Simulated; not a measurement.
# ZrSiS (PbFCl type): equation of state

The task here is to estimate one member of a computed series from the others.

Computed with an electronic-structure code (DFT HSE06, scalar-relativistic, plane waves, PAW, unless a step's input says otherwise).

**The system as given**

The structure is tetragonal, space group P4/nmm (No. 129). The conventional cell has a = 3.546 Å, b = 3.546 Å, c = 8.050 Å, α = 90.00°, β = 90.00°, γ = 90.00°. Zr (site symmetry 4mm) has 5 S at 2.65 to 2.83 Å and 4 Si at 2.81 Å as nearest neighbours. Si (site symmetry -4m2) has 4 Si at 2.51 Å and 4 Zr at 2.81 Å as nearest neighbours. S (site symmetry 4mm) is surrounded by 5 Zr at 2.65 to 2.83 Å.

As a file:

```cif
data_structure
_symmetry_space_group_name_H-M 'P4/nmm:1'
_symmetry_Int_Tables_number 129
_cell_length_a 3.5457
_cell_length_b 3.5457
_cell_length_c 8.0496
_cell_angle_alpha 90.000
_cell_angle_beta 90.000
_cell_angle_gamma 90.000
_cell_volume 101.20
loop_
_atom_site_label
_atom_site_type_symbol
_atom_site_symmetry_multiplicity
_atom_site_Wyckoff_symbol
_atom_site_fract_x
_atom_site_fract_y
_atom_site_fract_z
_atom_site_occupancy
Zr1 Zr 2 c 0.50000 0.00000 0.27032 1
Si1 Si 2 a 0.00000 0.00000 0.00000 1
S1 S 2 c 0.50000 0.00000 0.62207 1
```

At HSE06, an earlier run found -0.26 GPa for this cell of 16.867 Å³/atom (6×6×4 mesh).

Volume factors to run: 0.980, 1.020, 0.960, 1.040.

The first run:

input.yaml

```yaml
crystal:
  lattice:
    - [3.5219479562, 0.0, 0.0]
    - [0.0, 3.5219479562, 0.0]
    - [0.0, 0.0, 7.9955992927]
  atoms:
    - { symbol: Zr, position: [0.5, 0.0, 0.2703227443] }
    - { symbol: Zr, position: [0.0, 0.5, 0.7296772557] }
    - { symbol: Si, position: [0.0, 0.0, 0.0] }
    - { symbol: Si, position: [0.5, 0.5, 0.0] }
    - { symbol: S, position: [0.5, 0.0, 0.6220707318] }
    - { symbol: S, position: [0.0, 0.5, 0.3779292682] }
basis:
  ecutwfc: 420
  ecutrho_ratio: 4
kpoints:
  mp_grid: { grid: [6, 6, 4] }
hamiltonian:
  xc: hse06
scf:
  occupations: { method: gaussian, width: 0.05 }
output:
  forces: true
  stress: true
  eigenvalues: true
relax:
  f_tol: 0.01
  max_steps: 40
  cell: { stress_tol: 0.1, fix: [volume] }
```

Run with:

```bash
dft run input.yaml --threads 8 --pin off --max-ram 14336MiB --backend cpu --events-out ev --progress --plain --runs-dir out
```

Among the steps run: Volume × 0.980; Volume × 1.020; Volume × 0.960; At 1.040 of the relaxed volume.

One of the session's tables, all rows but one given; the rest of the session is left out.

It belongs to the step «Energy and pressure against volume». 

| volume (Å³/atom) | energy (meV/atom) | pressure (GPa) |
| --- | --- | --- |
| 16.192 | 11.41 | 5.94 |
| 16.530 | ? | ? |
| 16.867 | 0.00 | -0.26 |
| 17.204 | 3.36 | -2.87 |
| 17.542 | 11.85 | -5.15 |

**Question.** Estimate the row for volume (Å³/atom) = 16.530.

Worked estimate for «energy (meV/atom)». A straight line through the neighbours (16.192, 11.41) and (16.867, 0.00) gives 11.41 + (0.00 − 11.41) × (16.530 − 16.192) / (16.867 − 16.192) = 5.70; a parabola fitted to 3 rows on both sides gives 2.67.

The run gave: energy (meV/atom): 2.45; pressure (GPa): 2.67. In «energy (meV/atom)» the line misses by +3.25 and the parabola by +0.22.

To keep in mind: The program warned that the SCF threshold is loose for the stress of this hybrid run. For a metal under a hybrid functional this mesh is coarse. Warnings in the runs' records: filled band counts differ across k points, stress scf threshold loose, stress exchange threshold loose.

Wall time of the runs with 6 atoms in the input, where recorded: HSE06 fixed-volume relaxation (4 runs), 1.7 to 2.5 min each; HSE06 single point, 5.2 min. They ran on 8 threads of Intel Xeon Platinum 8488C (Sapphire Rapids). This isn't a like-for-like benchmark. The hosts were shared with other jobs. The program was a development build.
